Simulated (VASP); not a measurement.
# InAs (F-43m) in VASP: a series of runs

Aim: see how the results for InAs move with the level of theory and the settings. Levels: r2SCAN, LDA. Tasks: relaxation of cell and atoms.

Program: VASP 6.6.1. These are calculated values, not measurements. Logs are shortened: lines on timing, memory, paths and dates and some standing lists are left out, and cuts for length are marked.

## 1. The structure

It takes space group F-43m (No. 216, cubic). Conventional cell: a = 6.036 Å, b = 6.036 Å, c = 6.036 Å, α = 90.00°, β = 90.00°, γ = 90.00°. In (site symmetry -43m) has 4 As at 2.61 Å as nearest neighbours. As (site symmetry -43m) is surrounded by 4 In at 2.61 Å.

The cell was built by a generator and needn't be a form met in nature.

## 2. Relaxation of cell and atoms, r2SCAN

File INCAR:

```
SYSTEM = InAs
  ALGO = Normal
  EDIFF = 1E-6
  EDIFFG = -0.01
  ENCUT = 600
  IBRION = 2
  ISIF = 3
  ISMEAR = 0
  LASPH = .TRUE.
  LCHARG = .FALSE.
  LMIXTAU = .TRUE.
  LREAL = .FALSE.
  LWAVE = .FALSE.
  METAGGA = R2SCAN
  NELM = 80
  NSW = 90
  PREC = Accurate
  SIGMA = 0.03
```

File KPOINTS:

```
k-points
0
G
  10 10 10
  0 0 0
```

File POSCAR:

```
InAs
1.0
    0.0000000000      3.0180000000      3.0180000000
    3.0180000000      0.0000000000      3.0180000000
    3.0180000000      3.0180000000      0.0000000000
In As
1 1
Direct
    0.0000000000      0.0000000000      0.0000000000
    0.2500000000      0.2500000000      0.2500000000
```

Potentials or basis: VASP PAW PBE potentials, release 64 (In_d, As).

Started as:

```
$ cat potpaw_PBE.64/In_d/POTCAR potpaw_PBE.64/As/POTCAR > POTCAR
$ mpirun -np 1 vasp_std > vasp.out
```

OUTCAR:

```text
SYSTEM = InAs
   EDIFF = 1E-6
   EDIFFG = -0.01
   ENCUT = 600
   IBRION = 2
   ISIF = 3
   ISMEAR = 0
   LASPH = .TRUE.
   LREAL = .FALSE.
   METAGGA = R2SCAN
   NELM = 80
   NSW = 90
   PREC = Accurate

 ion  position               nearest neighbor table
   1  0.000  0.000  0.000-   2 2.61   2 2.61   2 2.61   2 2.61
   2  0.250  0.250  0.250-   1 2.61   1 2.61   1 2.61   1 2.61

  LATTYP: Found a face centered cubic cell.
 ALAT       =     6.0360000000

  Lattice vectors:

 A1 = (   0.0000000000,   3.0180000000,   3.0180000000)
 A2 = (   3.0180000000,   0.0000000000,   3.0180000000)
 A3 = (   3.0180000000,   3.0180000000,   0.0000000000)

Analysis of symmetry for initial positions (statically):
=====================================================================
 Subroutine PRICEL returns:
 Original cell was already a primitive cell.

 Routine SETGRP: Setting up the symmetry group for a
 face centered cubic supercell.

 Subroutine GETGRP returns: Found 24 space group operations
 (whereof 24 operations were pure point group operations)
 out of a pool of 48 trial point group operations.

The static configuration has the point symmetry T_d .

Analysis of symmetry for dynamics (positions and initial velocities):
=====================================================================
 Subroutine PRICEL returns:
 Original cell was already a primitive cell.

 Routine SETGRP: Setting up the symmetry group for a
 face centered cubic supercell.

 Subroutine GETGRP returns: Found 24 space group operations
 (whereof 24 operations were pure point group operations)
 out of a pool of 48 trial point group operations.

The dynamic configuration has the point symmetry T_d .

 Subroutine INISYM returns: Found 24 space group operations
 (whereof 24 operations are pure point group operations),
 and found     1 'primitive' translations

----------------------------------------------------------------------------------------

                                     Primitive cell

  volume of cell :      54.9778

  direct lattice vectors                    reciprocal lattice vectors
     0.000000000  3.018000000  3.018000000    -0.165672631  0.165672631  0.165672631
     3.018000000  0.000000000  3.018000000     0.165672631 -0.165672631  0.165672631
     3.018000000  3.018000000  0.000000000     0.165672631  0.165672631 -0.165672631

  length of vectors
     4.268096531  4.268096531  4.268096531     0.286953414  0.286953414  0.286953414

  position of ions in fractional coordinates (direct lattice)
     0.000000000  0.000000000  0.000000000
     0.250000000  0.250000000  0.250000000

  ion indices of the primitive-cell ions
   primitive index   ion index
                 1           1
                 2           2

----------------------------------------------------------------------------------------

 KPOINTS: k-points

Automatic generation of k-mesh.
 Grid dimensions read from file:
 generate k-points for:   10   10   10

 Generating k-lattice:

  Cartesian coordinates                     Fractional coordinates (reciprocal lattice)
    -0.016567263  0.016567263  0.016567263     0.100000000  0.000000000  0.000000000
     0.016567263 -0.016567263  0.016567263     0.000000000  0.100000000  0.000000000
     0.016567263  0.016567263 -0.016567263     0.000000000  0.000000000  0.100000000

  Length of vectors
     0.028695341  0.028695341  0.028695341

  Shift w.r.t. Gamma in fractional coordinates (k-lattice)
     0.000000000  0.000000000  0.000000000

 Subroutine IBZKPT returns following result:
 ===========================================

 Found     47 irreducible k-points:

 Following reciprocal coordinates:
            Coordinates               Weight
  0.000000  0.000000  0.000000      1.000000
  0.100000  0.000000  0.000000      8.000000
  0.200000  0.000000  0.000000      8.000000
  0.300000  0.000000  0.000000      8.000000
  0.400000  0.000000  0.000000      8.000000
  0.500000  0.000000  0.000000      4.000000
[... 16 lines left out ...]
  0.300000  0.300000  0.000000      6.000000
  0.400000  0.300000  0.000000     24.000000
 [... further k-points ...]
   k-points           NKPTS =     47   k-points in BZ     NKDIM =     47   number of bands    NBANDS=     13
   number of dos      NEDOS =    301   number of ions     NIONS =      2
   total plane-waves  NPLWV =  46656
   dimension x,y,z NGX =    36 NGY =   36 NGZ =   36
   dimension x,y,z NGXF=    72 NGYF=   72 NGZF=   72
   ions per type =               1   1
   NGX,Y,Z   is equivalent  to a cutoff of  14.02, 14.02, 14.02 a.u.
   NGXF,Y,Z  is equivalent  to a cutoff of  28.04, 28.04, 28.04 a.u.
 SYSTEM =  InAs
   PREC   = accura    normal or accurate (medium, high low for compatibility)
   ISTART =      0    job   : 0-new  1-cont  2-samecut
   ICHARG =      2    charge: 1-file 2-atom 10-const
   ISPIN  =      1    spin polarized calculation?
   LNONCOLLINEAR =      F non collinear calculations
   LSORBIT =      F    spin-orbit coupling
   LASPH  =      T    aspherical Exc in radial PAW
   ENCUT  =  600.0 eV  44.10 Ry    6.64 a.u.   8.52  8.52  8.52*2*pi/ulx,y,z
   NELM   =     80;   NELMIN=  2; NELMDL= -5     # of ELM steps
   EDIFF  = 0.1E-05   stopping-criterion for ELM
   LREAL  =      F    real-space projection
   EDIFFG = -.1E-01   stopping-criterion for IOM
   NSW    =     90    number of steps for IOM
   IBRION =      2    ionic relax: 0-MD 1-quasi-New 2-CG
   NFREE  =      1    steps in history (QN), initial steepest desc. (CG)
   ISIF   =      3    stress and relaxation
   ISYM   =      2    0-nonsym 1-usesym 2-fastsym
   POTIM  = 0.5000    time-step for ionic-motion
   TEBEG  =    0.0;   TEEND  =   0.0 temperature during run
   PSTRESS=    0.0 pullay stress
   NELECT =      18.0000    total number of electrons
   NUPDOWN=      -1.0000    fix difference up-down
   EMIN   =  10.00;   EMAX   =-10.00  energy-range for DOS
   EFERMI =   0.00;   METHOD = LEGACY
   ISMEAR =     0;   SIGMA  =   0.03  broadening in eV -4-tet -1-fermi 0-gaus
   EFERMI_NEDOS =   21; number of points for ismear=-14 and -15
   IALGO  =     38    algorithm
   IMIX   =      4    mixing-type and parameters
     AMIX     =   0.40;   BMIX     =  1.00
     AMIX_MAG =   1.60;   BMIX_MAG =  1.00
  volume/ion in A,a.u.               =      27.49       185.50
  Fermi-wavevector in a.u.,A,eV,Ry     =   1.128331  2.132236 17.321990  1.273130
  Thomas-Fermi vector in A             =   2.265020
   LORBIT       =      0    0 simple, 1 ext, 2 COOP (PROOUT), +10 PAW based schemes
   METAGGA = R2SCAN    functional components
   LHFCALC =     F    Hartree Fock is set to
   AEXX    =    0.0000 exact exchange contribution
   IVDW    =     0    specifies the selected vdW correction
   LEPSILON=     F    determine dielectric tensor
   LRPA    =     F    only Hartree local field effects (RPA)
 conjugate gradient relaxation of ions
 non-spin polarized calculation
 Gauss-broadening in eV      SIGMA  =   0.03
  energy-cutoff  :      600.00
  volume of cell :       54.98
 maximum number of plane-waves:      1854
 NGX is ok and might be reduce to    36
   NGX = 17   NGY = 17   NGZ = 17

--------------------------------------- Ionic step        1  -------------------------------------------

 number of electron      18.0000003 magnetization

 Free energy of the ion-electron system (eV)
  ---------------------------------------------------
  ext. energy  EPLUGINS =         0.00000000
  ---------------------------------------------------
  free energy    TOTEN  =       -38.04826395 eV

  energy without entropy =      -38.04826395  energy(sigma->0) =      -38.04826395

 E-fermi :   4.4623     XC(G=0):  -9.6826

 val. band max:        4.3288245925   @ k =   0.0000   0.0000   0.0000
 cond. band min:       4.6091533556   @ k =   0.0000   0.0000   0.0000
 fundamental gap:      0.2803287631
 Fermi energy:         4.4622988606

 k-point     1 :       0.0000    0.0000    0.0000
  band No.  band energies     occupation
      1     -10.5312      2.00000
      2     -10.5312      2.00000
      3     -10.5312      2.00000
      4     -10.3807      2.00000
      5     -10.3807      2.00000
      6      -8.0084      2.00000
      7       4.3288      2.00000
      8       4.3288      2.00000
      9       4.3288      2.00000
     10       4.6092      0.00000
     11       8.6046      0.00000
     12       8.6046      0.00000
     13       8.6046      0.00000

 k-point     2 :       0.1000    0.0000    0.0000
  band No.  band energies     occupation
      1     -10.5464      2.00000
      2     -10.5269      2.00000
      3     -10.5269      2.00000
      4     -10.3808      2.00000
      5     -10.3807      2.00000
      6      -7.8972      2.00000
      7       2.9412      2.00000
      8       4.1974      2.00000
      9       4.1974      2.00000
     10       5.6197      0.00000
     11       8.6776      0.00000
[... 412 lines left out ...]
 POSITION                                       TOTAL-FORCE (eV/Angst)
 -----------------------------------------------------------------------------------
      6.15017      6.15017      6.15017         0.000000      0.000000      0.000000
      1.53754      1.53754      1.53754        -0.000000     -0.000000     -0.000000
 -----------------------------------------------------------------------------------
    total drift:                               -0.000002     -0.000002     -0.000002

  FREE ENERGIE OF THE ION-ELECTRON SYSTEM (eV)
  ---------------------------------------------------
  free  energy   TOTEN  =       -38.0582337524 eV

  energy  without entropy=      -38.0581855895  energy(sigma->0) =      -38.05820967

--------------------------------------- Ionic step        3  -------------------------------------------

 number of electron      18.0000001 magnetization

 Free energy of the ion-electron system (eV)
  ---------------------------------------------------
  ext. energy  EPLUGINS =         0.00000000
  ---------------------------------------------------
  free energy    TOTEN  =       -38.06212395 eV

  energy without entropy =      -38.06211303  energy(sigma->0) =      -38.06211849

 E-fermi :   4.0045     XC(G=0):  -9.5139

 val. band max:        3.9606337905   @ k =   0.0000   0.0000   0.0000
 cond. band min:       4.0378059775   @ k =   0.0000   0.0000   0.0000
 fundamental gap:      0.0771721870
 Fermi energy:         4.0044791275

 k-point     1 :       0.0000    0.0000    0.0000
  band No.  band energies     occupation
      1     -10.8307      2.00000
      2     -10.8307      2.00000
      3     -10.8307      2.00000
      4     -10.6966      2.00000
      5     -10.6966      2.00000
      6      -8.1364      2.00000
      7       3.9606      1.96129
      8       3.9606      1.96129
      9       3.9606      1.96126
     10       4.0378      0.11617
     11       8.2170      0.00000
     12       8.2170      0.00000
     13       8.2170      0.00000

 k-point     2 :       0.1000    0.0000    0.0000
  band No.  band energies     occupation
      1     -10.8435      2.00000
      2     -10.8270      2.00000
      3     -10.8270      2.00000
      4     -10.6966      2.00000
      5     -10.6966      2.00000
      6      -8.0325      2.00000
      7       2.5407      2.00000
      8       3.8372      2.00000
      9       3.8372      2.00000
     10       5.1102      0.00000
     11       8.2712      0.00000
[... 376 lines left out ...]
 POSITION                                       TOTAL-FORCE (eV/Angst)
 -----------------------------------------------------------------------------------
      0.00000      0.00000      0.00000         0.000000      0.000000      0.000000
      1.52757      1.52757      1.52757        -0.000000     -0.000000     -0.000000
 -----------------------------------------------------------------------------------
    total drift:                               -0.000002     -0.000002     -0.000003

  FREE ENERGIE OF THE ION-ELECTRON SYSTEM (eV)
  ---------------------------------------------------
  free  energy   TOTEN  =       -38.0621239495 eV

  energy  without entropy=      -38.0621130271  energy(sigma->0) =      -38.06211849

 reached required accuracy - stopping structural energy minimisation
```

It took 4.8 min on 1 thread of Intel Xeon 6975P-C (Granite Rapids), shared host; peak memory 0.26 GiB.

Results:

```
Free energy                            : -38.0621 eV
Relaxed volume                         : 28.52 Å³/atom
Relaxed cell                           : a = 4.321 Å, b = 4.321 Å, c = 4.321 Å, α = 60.00°, β = 60.00°, γ = 60.00°
Space group after relaxing (to 0.05 Å) : F-43m (No. 216)
Energy gained by relaxing              : 6.9 meV/atom
Ionic steps                            : 3
Pressure after relaxing                : 0.0 GPa
Band gap on the k mesh                 : 0.08 eV, direct
```

Step by step:
| step | energy change (eV) | largest force (eV/Å) | pressure (GPa) | volume (Å³) |
| --- | --- | --- | --- | --- |
| 1 | 0.0000 | 0.0000 | 2.29 | 54.98 |
| 2 | -0.0100 | 0.0000 | -1.84 | 58.16 |
| 3 | -0.0139 | 0.0000 | -0.03 | 57.03 |

Final structure:
```cif
data_structure
_symmetry_space_group_name_H-M 'P 1'
_symmetry_Int_Tables_number 1
_cell_length_a 4.3206
_cell_length_b 4.3206
_cell_length_c 4.3206
_cell_angle_alpha 60.000
_cell_angle_beta 60.000
_cell_angle_gamma 60.000
_cell_volume 57.03
loop_
_atom_site_label
_atom_site_type_symbol
_atom_site_fract_x
_atom_site_fract_y
_atom_site_fract_z
_atom_site_occupancy
In1 In 0.00000 0.00000 0.00000 1
As1 As 0.25000 0.25000 0.25000 1
```

Caveat: the PAW data sets were made with another functional, which shifts forces and pressure a little; spin-orbit coupling is left out, which moves the levels of the heavy elements. r2SCAN opens gaps a little over a GGA but as a rule still falls short of measured ones.

## 3. Relaxation of cell and atoms, r2SCAN

This run uses another cell than the first one, of 28.52 Å³/atom, 1.037 times its volume.

INCAR: that of step 2 with these lines changed.

```diff
@@ -2,4 +2,4 @@
   ALGO = Normal
-  EDIFF = 1E-6
-  EDIFFG = -0.01
+  EDIFF = 1E-7
+  EDIFFG = -0.005
   ENCUT = 600
```

KPOINTS is that of step 2.

File POSCAR:

```
InAs                                    
1.0
    0.0000000000      3.0551307112      3.0551307112
    3.0551307112      0.0000000000      3.0551307112
    3.0551307112      3.0551307112      0.0000000000
  In              As            
     1     1
Direct
     0.0000000000000000    0.0000000000000000    0.0000000000000000
     0.2500000000000000    0.2500000000000000    0.2500000000000000
```

Potentials or basis: VASP PAW PBE potentials, release 64 (In_d, As).

Started as:

```
$ cat potpaw_PBE.64/In_d/POTCAR potpaw_PBE.64/As/POTCAR > POTCAR
$ mpirun -np 1 vasp_std > vasp.out
```

It took 2.1 min on 1 thread of Intel Xeon 6975P-C (Granite Rapids), shared host; peak memory 0.24 GiB.

It converged, with:

```yaml
Free_energy: -38.0625 eV
Pressure_after_relaxing: 0.0 GPa
Band_gap_on_the_k_mesh: 0.08 eV, direct
```

Final structure:
```
CELL_PARAMETERS angstrom
0.00000 3.05513 3.05513
3.05513 0.00000 3.05513
3.05513 3.05513 0.00000
ATOMIC_POSITIONS crystal
In 0.00000 0.00000 0.00000
As 0.25000 0.25000 0.25000
```

Levels at points of the mesh, in eV from the valence-band top:
```csv
k point,band 7,band 8,band 9,band 10,band 11,band 12
"(0.00, 0.00, 0.00)",0.00,0.00,0.00,0.08,4.26,4.26
"(0.50, 0.00, 0.00)",-5.72,-0.97,-0.97,1.25,5.03,5.03
"(0.50, 0.50, 0.00)",-5.80,-2.29,-2.29,1.87,2.34,9.62
```

Caveat: the relaxation stopped at its first step, so nothing moved; the PAW data sets were made with another functional, which shifts forces and pressure a little; spin-orbit coupling is left out, which moves the levels of the heavy elements. r2SCAN opens gaps a little over a GGA but as a rule still falls short of measured ones.

## 4. Relaxation of cell and atoms, LDA

File INCAR:

```
PREC     = Accurate       # precision mode
ENCUT    = 600            # plane-wave cutoff, eV
EDIFF    = 1E-6           # SCF threshold, eV
ISMEAR   = 0              # smearing method
SIGMA    = 0.03           # smearing width, eV
LREAL    = F              # projectors in reciprocal space
LASPH    = T              # aspherical terms in the spheres
NELM     = 80             # most SCF steps
ALGO     = Normal         # electronic algorithm
ISIF     = 3              # what is computed and relaxed
LWAVE    = F              # write WAVECAR
LCHARG   = F              # write CHGCAR
IBRION   = 2              # ionic algorithm
NSW      = 90             # ionic steps
EDIFFG   = -0.01          # ionic threshold
```

File KPOINTS:

```
regular mesh
0
Gamma
  10 10 10
```

File POSCAR:

```
InAs
1.0
    0.0000000000      3.0180000000      3.0180000000
    3.0180000000      0.0000000000      3.0180000000
    3.0180000000      3.0180000000      0.0000000000
In As
1 1
Direct
    0.0000000000      0.0000000000      0.0000000000
    0.2500000000      0.2500000000      0.2500000000
```

Potentials or basis: VASP PAW LDA potentials, release 64 (In_d, As).

Started as:

```
$ cat potpaw_LDA.64/In_d/POTCAR potpaw_LDA.64/As/POTCAR > POTCAR
$ mpirun -np 1 vasp_std > vasp.out
```

Run time: 78 s. Hardware: 1 thread of AMD EPYC 7R13 (Zen 3), shared host; peak memory 0.18 GiB.

Results (log left out):

| Quantity | Value |
| --- | --- |
| Free energy | -9.0291 eV |
| Relaxed volume | 27.44 Å³/atom |
| Relaxed cell | a = 4.265 Å, b = 4.265 Å, c = 4.265 Å, α = 60.00°, β = 60.00°, γ = 60.00° |
| Space group after relaxing (to 0.05 Å) | F-43m (No. 216) |
| Energy gained by relaxing | 0.0 meV/atom |
| Ionic steps | 3 |
| Pressure after relaxing | 0.0 GPa |
| Band gap on the k mesh | none (metal or under the smearing width) |

Final structure:
```
In As
1.0
     0.00000    3.01608    3.01608
     3.01608    0.00000    3.01608
     3.01608    3.01608    0.00000
In As
1 1
Direct
  0.00000 0.00000 0.00000
  0.25000 0.25000 0.25000
```

Levels at points of the mesh, in eV from the Fermi level:
```tsv
k point	band 7	band 8	band 9	band 10	band 11	band 12
(0.00, 0.00, 0.00)	-0.37	-0.01	-0.01	-0.01	3.82	3.82
(0.50, 0.00, 0.00)	-5.88	-1.02	-1.02	0.81	4.60	4.60
(0.50, 0.50, 0.00)	-5.96	-2.38	-2.38	1.40	1.95	9.04
```

Caveat: this crystal is a semiconductor, whose small gap the functional closes, so the metal is an error of the method.
